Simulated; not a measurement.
Computed with an electronic-structure code, DFT PBE, scalar-relativistic, plane waves, PAW. All cells share a 420 eV cutoff and Γ-centred k meshes spaced at most about 0.3 Å⁻¹ (about 0.25 or finer for metals, 2π included). Spin is collinear in cells that carry moments; the others ran without spin or lost their moments.

These are static total energies at zero pressure.

Two relaxed structures of Te3WCl2:

A. (parallel moments up to 1.6 μB)

```yaml
crystal:
  lattice:
    - [4.22400, 0.00000, 0.00000]
    - [-2.11200, 3.65809, 0.00000]
    - [0.00000, 0.00000, 12.57041]
  atoms:
    - { symbol: Te, position: [0.33333, 0.66667, 0.11551] }
    - { symbol: Te, position: [0.66667, 0.33333, 0.88449] }
    - { symbol: Te, position: [0.00000, 0.00000, 0.50000] }
    - { symbol: W, position: [0.00000, 0.00000, 0.00000] }
    - { symbol: Cl, position: [0.33333, 0.66667, 0.60630] }
    - { symbol: Cl, position: [0.66667, 0.33333, 0.39370] }
```

B. (no moments)

```yaml
crystal:
  lattice:
    - [5.78289, 0.00000, 0.00000]
    - [0.00000, 5.78289, 0.00000]
    - [0.00000, 0.00000, 8.57058]
  atoms:
    - { symbol: Te, position: [0.50000, 0.00000, 0.50000] }
    - { symbol: Te, position: [0.00000, 0.50000, 0.50000] }
    - { symbol: Te, position: [0.50000, 0.50000, 0.50000] }
    - { symbol: W, position: [0.00000, 0.00000, 0.50000] }
    - { symbol: Cl, position: [0.00000, 0.00000, 0.76733] }
    - { symbol: Cl, position: [0.00000, 0.00000, 0.23267] }
```

Task: Which is lower in energy, and by how much?

Result: B is lower, by 244 meV/atom. A has space group P-3m1 (No. 164), 32.4 Å³/atom and no gap on its mesh; B has space group P4/mmm (No. 123), 47.8 Å³/atom and no gap. Counting Cl or Te atoms around W (for each partner element, those within 1.25 times its shortest distance or 1.15 times the sum of covalent radii, where it is the nearest in units of that sum or under 1.3), A and B both have W 6. B holds Te–Te nets (shortest 2.89 Å); in A the shortest Te–Te distance is 3.79 Å. Their magnetic states differ too. Both come from invented guesses.

No dispersion correction is applied, so the spacing and binding between layers, chains or molecules are poorly described (P-3m1, P4/mmm), and this can change margins and order among such cells. These runs have no spin–orbit coupling, which can matter for Te and W. The magnetic state reached may not be the lowest. Cells relaxed within their symmetry can be saddle points. Some structure types and database cells were kept out of the candidates from the start, so a known form may be missing.
